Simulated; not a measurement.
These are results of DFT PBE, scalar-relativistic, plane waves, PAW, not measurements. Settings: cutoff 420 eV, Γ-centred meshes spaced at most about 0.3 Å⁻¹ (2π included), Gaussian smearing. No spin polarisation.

All energies are static (0 K, no zero-point motion).

Two forms of ZrTi3O8 were relaxed alike.

A. Space group P-4m2 (No. 115), tetragonal, a = 3.452 Å, c = 10.600 Å. Around Zr lie 4 O at 1.99 Å, 4 O at 2.52 Å, 4 Zr at 3.45 Å and 8 Ti at 3.64 Å; around Ti on a site of symmetry 2mm lie 4 O at 1.92–1.93 Å, 4 O at 2.42–2.47 Å, 8 Ti at 3.45–3.57 Å and 4 Zr at 3.64 Å; Ti on a site of symmetry -4m2 is surrounded by 4 O at 1.92 Å and 4 O at 2.47 Å; O on its first site is surrounded by 2 Ti at 1.93 Å and 2 Zr at 2.52 Å; O on its second site has 2 Ti at 1.92 Å and 2 Ti at 2.47 Å; 2 more sites not described.

B. Space group I4/mmm (No. 139), tetragonal, a = 4.910 Å, c = 9.809 Å. Zr has 8 O at 2.17 Å and 12 Ti at 3.47 Å; Ti on a site of symmetry 4/mmm is surrounded by 8 O at 2.11 Å, 8 Ti at 3.47 Å and 4 Zr at 3.47 Å; around Ti on a site of symmetry -4m2 lie 8 O at 2.11 Å, 4 Zr at 3.47 Å and 8 Ti at 3.47 Å; O has 3 Ti at 2.11 Å, 1 Zr at 2.17 Å and 6 O at 2.40–2.51 Å.

Question: Which would you expect to be lower, and how large is the difference?

Answer: A is lower, by 123 meV/atom. A has Zr and Ti ordered on fluorite sites, space group P-4m2 (No. 115), 10.5 Å³/atom and a gap of 2.42 eV on its mesh; B has Zr and Ti ordered on fluorite sites, space group I4/mmm (No. 139), 9.9 Å³/atom and a gap of 1.29 eV. Counting O atoms around Ti and Zr (those within 1.25 times the shortest such distance or 1.15 times the sum of covalent radii; a plus sign parts nearer from farther groups), A has Zr 4+4, Ti 4+4 and B has Zr 8, Ti 8. The lower one is the more open, so pressure narrows the difference. Both come from invented guesses. Shaken at random and relaxed again, A falls into a cell with Zr and Ti ordered on anatase sites, space group C2 (No. 5), 134 meV/atom lower and the lowest form computed, so it is a saddle point or a shallow minimum.

Kohn–Sham gaps at this level usually fall short of measured ones. Cells without such a test can be saddle points. Some structure types and database cells were kept out of the candidates from the start, so a known form may be missing.
